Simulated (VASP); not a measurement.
# SnO (Pm-3m) in VASP: a series of runs, part 2 of 2

VASP 6.6.1. Earlier steps stand in the parts before.

## Step 4: Elastic constants, PBEsol

POSCAR

```
SnO
1.0
    3.1319300000      0.0000000000      0.0000000000
    0.0000000000      3.1319300000      0.0000000000
    0.0000000000      0.0000000000      3.1319300000
Sn O
1 1
Direct
    0.0000000000      0.0000000000      0.0000000000
    0.5000000000      0.5000000000      0.5000000000
```

INCAR.step1

```
PREC     = Accurate       # precision mode
ENCUT    = 600            # plane-wave cutoff, eV
EDIFF    = 1E-8           # SCF threshold, eV
ISMEAR   = 0              # smearing method
SIGMA    = 0.02           # smearing width, eV
LREAL    = False          # projectors in reciprocal space
LASPH    = True           # aspherical terms in the spheres
NELM     = 80             # most SCF steps
ALGO     = Normal         # electronic algorithm
ISIF     = 3              # what is computed and relaxed
LWAVE    = False          # write WAVECAR
LCHARG   = False          # write CHGCAR
GGA      = PS             # functional
IBRION   = 2              # ionic algorithm
NSW      = 40             # ionic steps
EDIFFG   = -0.002         # ionic threshold
```

INCAR.step2

```
PREC     = Accurate       # precision mode
ENCUT    = 600            # plane-wave cutoff, eV
EDIFF    = 1E-8           # SCF threshold, eV
ISMEAR   = 0              # smearing method
SIGMA    = 0.02           # smearing width, eV
LREAL    = False          # projectors in reciprocal space
LASPH    = True           # aspherical terms in the spheres
NELM     = 80             # most SCF steps
ALGO     = Normal         # electronic algorithm
ISIF     = 3              # what is computed and relaxed
LWAVE    = False          # write WAVECAR
LCHARG   = False          # write CHGCAR
GGA      = PS             # functional
IBRION   = 6              # ionic algorithm
NFREE    = 2            
POTIM    = 0.015          # step
NSW      = 1              # ionic steps
```

KPOINTS

```
Automatic mesh
0
Gamma
  7 7 7
```

Potentials or basis: VASP PAW PBE potentials, release 64 (Sn_d, O).

The run is started by

```console
$ cat potpaw_PBE.64/Sn_d/POTCAR potpaw_PBE.64/O/POTCAR > POTCAR
$ cp INCAR.step1 INCAR
$ mpirun -np 1 vasp_std > vasp.out
$ cp CONTCAR POSCAR
$ cp INCAR.step2 INCAR
$ mpirun -np 1 vasp_std > vasp.out
```

OUTCAR:

```text
PREC = Accurate
   ENCUT = 600
   EDIFF = 1E-8
   ISMEAR = 0
   LREAL = False
   LASPH = True
   NELM = 80
   ISIF = 3
   GGA = PS
   IBRION = 6
   NFREE = 2
   POTIM = 0.015
   NSW = 1

 ion  position               nearest neighbor table
   1  0.000  0.000  0.000-   2 2.67   2 2.67   2 2.67   2 2.67   2 2.67   2 2.67   2 2.67   2 2.67

   2  0.500  0.500  0.500-   1 2.67   1 2.67   1 2.67   1 2.67   1 2.67   1 2.67   1 2.67   1 2.67

  LATTYP: Found a simple cubic cell.
 ALAT       =     3.0814606627

  Lattice vectors:

 A1 = (   3.0814606627,   0.0000000000,   0.0000000000)
 A2 = (   0.0000000000,   3.0814606627,   0.0000000000)
 A3 = (   0.0000000000,   0.0000000000,   3.0814606627)

Analysis of symmetry for initial positions (statically):
=====================================================================
 Subroutine PRICEL returns:
 Original cell was already a primitive cell.

 Routine SETGRP: Setting up the symmetry group for a
 simple cubic supercell.

 Subroutine GETGRP returns: Found 48 space group operations
 (whereof 48 operations were pure point group operations)
 out of a pool of 48 trial point group operations.

The static configuration has the point symmetry O_h .

Analysis of symmetry for dynamics (positions and initial velocities):
=====================================================================
 Subroutine PRICEL returns:
 Original cell was already a primitive cell.

[... 771 lines left out ...]
  external PRESSURE =       0.2089604 kB  Pullay stress =       0.0000000 kB
[... 17 lines left out ...]
  FREE ENERGIE OF THE ION-ELECTRON SYSTEM (eV)
  ---------------------------------------------------
  free  energy   TOTEN  =       -10.6363368354 eV

  energy  without entropy=      -10.6363368354  energy(sigma->0) =      -10.63633684

 INTERNAL STRAIN TENSORS FROM STRAINED CELLS
 ============================================

 INTERNAL STRAIN TENSOR FOR ION    1 for displacements in x,y,z  (eV/Angst):
          X           Y           Z          XY          YZ          ZX
  --------------------------------------------------------------------------------
  x     0.00000     0.00000     0.00000     0.00000     0.00000     0.00000
  y     0.00000     0.00000     0.00000    -0.00000     0.00000     0.00000
  z     0.00000     0.00000     0.00000     0.00000     0.00000     0.00000

 INTERNAL STRAIN TENSORS FROM DISPLACED ATOMS
 ============================================

 INTERNAL STRAIN TENSOR FOR ION    1 for displacements in x,y,z  (eV/Angst):
          X           Y           Z          XY          YZ          ZX
  --------------------------------------------------------------------------------
  x     0.00000     0.00000     0.00000     0.00000     0.00000     0.00000
  y     0.00000     0.00000     0.00000     0.00000     0.00000     0.00000
  z     0.00000     0.00000     0.00000     0.00000     0.00000     0.00000

 INTERNAL STRAIN TENSOR FOR ION    2 for displacements in x,y,z  (eV/Angst):
          X           Y           Z          XY          YZ          ZX
  --------------------------------------------------------------------------------
  x     0.00000     0.00000     0.00000     0.00000     0.00000     0.00000
  y     0.00000     0.00000     0.00000     0.00000     0.00000     0.00000
  z     0.00000     0.00000     0.00000     0.00000     0.00000     0.00000

 Eigenvectors and eigenvalues of the dynamical matrix
 ----------------------------------------------------

   1 f  =    0.000036 THz     0.000226 2PiTHz    0.001201 cm-1     0.000149 meV
             X         Y         Z           dx          dy          dz
      0.000000  0.000000  0.000000     0.938738    0.000000   -0.000000
      1.540730  1.540730  1.540730     0.344631   -0.000000    0.000000
[... 21 lines left out ...]
   6 f/i=    8.104132 THz    50.919765 2PiTHz  270.324757 cm-1    33.515983 meV
             X         Y         Z           dx          dy          dz
      0.000000  0.000000  0.000000     0.344631   -0.000000   -0.000000
      1.540730  1.540730  1.540730    -0.938738   -0.000000    0.000000

--------------------------------------------------------------------------------------------------------

 ELASTIC MODULI CONTR FROM IONIC RELAXATION (kBar)
 Direction    XX          YY          ZZ          XY          YZ          ZX
 --------------------------------------------------------------------------------
 XX           0.0000      0.0000      0.0000      0.0000      0.0000      0.0000
 YY           0.0000      0.0000      0.0000      0.0000      0.0000      0.0000
 ZZ           0.0000      0.0000      0.0000      0.0000      0.0000      0.0000
 XY           0.0000      0.0000      0.0000      0.0000      0.0000      0.0000
 YZ           0.0000      0.0000      0.0000      0.0000      0.0000      0.0000
 ZX           0.0000      0.0000      0.0000      0.0000      0.0000      0.0000
 --------------------------------------------------------------------------------

 TOTAL ELASTIC MODULI (kBar)
 Direction    XX          YY          ZZ          XY          YZ          ZX
 --------------------------------------------------------------------------------
 XX        2111.5494    665.5055    665.5055     -0.0000      0.0000      0.0000
 YY         665.5055   2111.5494    665.5055     -0.0000     -0.0000     -0.0000
 ZZ         665.5055    665.5055   2111.5494     -0.0000      0.0000     -0.0000
 XY          -0.0000     -0.0000     -0.0000    -89.4675      0.0000      0.0000
 YZ           0.0000     -0.0000      0.0000      0.0000    -89.4675      0.0000
 ZX           0.0000     -0.0000     -0.0000      0.0000      0.0000    -89.4675
 --------------------------------------------------------------------------------
```

OUTCAR.step1:

```text
PREC = Accurate
   ENCUT = 600
   EDIFF = 1E-8
   ISMEAR = 0
   LREAL = False
   LASPH = True
   NELM = 80
   ISIF = 3
   GGA = PS
   IBRION = 2
   NSW = 40
   EDIFFG = -0.002
[... 280 lines left out ...]
      2     -13.0954      2.00000
      3     -12.6893      2.00000
      4     -12.6893      2.00000
      5     -12.6893      2.00000
      6      -9.6471      2.00000
      7       1.0656      2.00000
      8       5.9022      2.00000
      9       5.9022      2.00000
     10       5.9022      2.00000
     11      16.5675      0.00000
     12      16.5675      0.00000
     13      16.8332      0.00000
     14      16.8332      0.00000
[... 350 lines left out ...]
  FREE ENERGIE OF THE ION-ELECTRON SYSTEM (eV)
  ---------------------------------------------------
  free  energy   TOTEN  =       -10.6378592087 eV

  energy  without entropy=      -10.6378592087  energy(sigma->0) =      -10.63785921

 reached required accuracy - stopping structural energy minimisation
```

It took 4.6 min on 1 thread of Intel Xeon 6975P-C (Granite Rapids), shared host; peak memory 0.22 GiB.

What came out:

```yaml
Relaxed_volume: 14.63 Å³/atom
Relaxed_cell: a = 3.081 Å, b = 3.081 Å, c = 3.081 Å, α = 90.00°, β = 90.00°, γ = 90.00°
Space_group_after_relaxing_to_0.05_Å: Pm-3m (No. 221)
Elastic_constants_C11_C12_C44: 211, 67, -9 GPa
Voigt_bulk_modulus: 115 GPa
Highest_phonon_frequency_at_Γ_LO-TO_splitting_left_out: 0 cm⁻¹
Most_unstable_mode: 270i cm⁻¹
```

Step by step:
```csv
step,energy change (eV),largest force (eV/Å),pressure (GPa),volume (Å³)
1,0.0000,0.0000,-5.00,30.72
2,-0.0190,0.0000,2.58,28.64
3,-0.0238,0.0000,0.00,29.26
```

Final structure:
```cif
data_structure
_symmetry_space_group_name_H-M 'P 1'
_symmetry_Int_Tables_number 1
_cell_length_a 3.0815
_cell_length_b 3.0815
_cell_length_c 3.0815
_cell_angle_alpha 90.000
_cell_angle_beta 90.000
_cell_angle_gamma 90.000
_cell_volume 29.26
loop_
_atom_site_label
_atom_site_type_symbol
_atom_site_fract_x
_atom_site_fract_y
_atom_site_fract_z
_atom_site_occupancy
Sn1 Sn 0.00000 0.00000 0.00000 1
O1 O 0.50000 0.50000 0.50000 1
```

Phonon frequencies in cm⁻¹ (negative: imaginary):
| q point | frequencies |
| --- | --- |
| (0.000, 0.000, 0.000) | -270 -270 -270 0 0 0 |

Elastic tensor in Voigt notation (GPa, in the Cartesian axes of the cell as first typed):
```
211  67  67   0   0   0
 67 211  67   0   0   0
 67  67 211   0   0   0
  0   0   0  -9   0   0
  0   0   0   0  -9   0
  0   0   0   0   0  -9
```

Clamped-ion elastic tensor (GPa):
```
211  67  67   0   0   0
 67 211  67   0   0   0
 67  67 211   0   0   0
  0   0   0  -9   0   0
  0   0   0   0  -9   0
  0   0   0   0   0  -9
```

Caveat: some modes are imaginary; the elastic tensor has a negative eigenvalue, so either the cell is unstable as it stands or the mesh is too thin; the PAW data sets were made with another functional, which shifts forces and pressure a little.
